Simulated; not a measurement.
Trial structure of CaPb3, not yet relaxed:

```
CELL_PARAMETERS angstrom
3.95535 0.00000 0.00000
-1.97768 3.42544 0.00000
0.00000 0.00000 5.90497
ATOMIC_POSITIONS crystal
Ca 0.00000 0.00000 0.50000
Pb 0.50000 0.00000 0.50000
Pb 0.00000 0.50000 0.50000
Pb 0.50000 0.50000 0.50000
```

Theory: DFT PBE, scalar-relativistic, plane waves, PAW. Plane waves to 420 eV, a k mesh through Γ of 6×6×4 on the computed 4-atom cell and Gaussian smearing (0.10 eV); no spin polarisation.

Formation energies are uncorrected and refer to the elements' standard structures at the same level.

**Question.** How far from equilibrium is it?

**Answer.** The pressure is 462.3 GPa (the mean over three directions, positive in compression), the largest force is 0.00 eV/Å (symmetry fixes the atoms), and the energy is +26.80 eV/atom against the elements. The shortest distance is 1.98 Å.

**Question.** How much does it gain on relaxing, and where does it end?

**Answer.** Relaxing gains about 26.8 eV/atom (the start's value is from the coarse mesh, so the gain is rough) in 37 ionic steps and ends at −0.04 eV/atom on the finer mesh. The symmetry stays P6/mmm (No. 191). The volume per atom grows by 68.7 %, from 20.0 to 33.7 Å³. The shortest distance goes from 1.98 Å (Ca–Pb and Pb–Pb) to 3.36 Å (Ca–Pb and Pb–Pb). The ratio c/a of the conventional cell changes by a factor of 0.34. Conventional cell: a = 6.725 Å, c = 3.446 Å. Ca has 6 Pb at 3.36 Å and 2 Ca at 3.45 Å; around Pb lie 2 Ca at 3.36 Å and 6 Pb at 3.36–3.45 Å.

The last run used a 12×12×14 mesh (in the run's order of axes) for its 4-atom cell and Gaussian smearing of 0.10 eV. These runs have no spin–orbit coupling, which can matter for Pb. The relaxation can't lower the symmetry of the start. A structure relaxed within its symmetry needn't be a true minimum.

Wall-clock times with 4 atoms in the input, where recorded: PBE single point, 18 s; PBE cell relaxation (3 runs), 30 s to 5.4 min each. They ran on one thread of Intel Xeon at 2.5 GHz (Skylake/Cascade Lake). Launch command: `dft run input.yaml --threads 1 --pin off --max-ram 2560MiB --backend cpu --events-out ev --progress --plain --runs-dir out`. This isn't a like-for-like benchmark. The hosts were shared with other jobs. The program was a development build.
